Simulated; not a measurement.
## YGe₂Pd₂: a scan of SCF settings

The cell (5 atoms) is YGe₂Pd₂ as a generated cell with substituted elements and displaced atoms (not relaxed).

```xyz
5
Lattice="-0.0057 4.1920 0.0001 4.3651 -0.0057 -0.0469 2.2356 2.0930 -4.8950" Properties=species:S:1:pos:R:3 pbc="T T T"
Y     4.1059    3.9861   -0.1106
Pd    2.2398    4.1858   -2.5317
Pd    4.4152    2.2695   -2.2662
Ge    2.6287    1.9545   -1.4232
Ge    4.8498    3.9934   -3.7443
```

Site labels below count the atoms in this order, from 1.

The calculation used DFT, PBE, PAW, plane waves, scalar-relativistic.

- Plane-wave cutoff: 420 eV
- k-point mesh: 6×6×5 (Γ-centred)
- Occupations: Fermi–Dirac smearing, 0.05 eV
- Valence electrons: 75
- Spin: off

The starting density is a sum of atomic densities corrected by a trained network, so it is already close to self-consistency.

The run was started with:
```sh
dft run input.yaml --threads 2 --pin off --max-ram 5120MiB --backend cpu --events-out ev --progress --plain --runs-dir out
```

Machine: 2 threads of Arm Neoverse V1, on a shared host.

One run per row. The search for lower states is off throughout, and rows that name a mixer don't switch to direct minimisation unless they say so. “A, then B” is a new run with the settings A changed by B. Counts include iterations that the program adds to test a close or to solve more bands, and some failed runs stop two short of their limit.

| settings | iteration limit | outcome | wall time (s) | result against the default run |
| --- | --- | --- | --- | --- |
| default SCF settings | default | converged in 8 iterations | 19 | reference |
| iteration limit 8 | 8 | converged in 8 iterations | 21 | the same free energy |
| Fermi–Dirac smearing, width 0.3 eV | 80 | converged in 8 iterations | 19 | free energy shifted by -63.9 meV/atom, zero-width estimate shifted by +1.1 meV/atom, forces change by up to 0.067 eV/Å, pressure 29.1 GPa against 28.7 |
| misspelt key scf.maxiter | default | input refused | 0.02 | YAML parse error: error: line 22 column 3: unknown field `maxiter`, expected one of max_iter, algorithm, n_extra_bands, self_checks, convergence, lower_state_search, omitted_lower_state_checks, lower_solution_reach, mixing, [...] |
| Fermi–Dirac width 0.0005 eV, no switch to direct minimisation | 80 | converged in 6 iterations | 16 | free energy shifted by +1.7 meV/atom, zero-width estimate unchanged, forces change by up to 0.023 eV/Å |
| cutoff 350 eV | 80 | converged in 8 iterations | 13 | free energy shifted by +8.4 meV/atom, forces change by up to 0.016 eV/Å |
| linear mixing, β 0.7, Kerker | 80 | converged in 12 iterations | 24 | the same free energy |
| Broyden, β 0.7, preconditioner Kerker | 80 | converged in 7 iterations | 16 | the same free energy |
| Methfessel–Paxton smearing, width 0.05 eV | 80 | converged in 8 iterations | 18 | free energy shifted by +1.6 meV/atom, zero-width estimate unchanged, forces change by up to 0.017 eV/Å |
| fixed occupations | 80 | input refused | 0.06 | inconsistent input (scf.occupations.method, magnetization): a σ = 0 step fill (method: fixed, [...] |
| fixed occupations, then Fermi–Dirac smearing of 0.1 eV | 80 | converged in 8 iterations | 18 | free energy shifted by -5.2 meV/atom, zero-width estimate shifted by +0.2 meV/atom, forces change by up to 0.014 eV/Å |
| Anderson, β 0.8, history 8, no preconditioner | 80 | converged in 8 iterations | 18 | the same free energy |

With the default settings (MSR1 mixing, preconditioner Kerker) the run converges, with no gap on the k-mesh. At the default threshold and band count the same state takes 7 iterations at best (“Broyden, β 0.7, preconditioner Kerker”) and 12 at worst (“linear mixing, β 0.7, Kerker”). 2 of 12 runs gave no result.
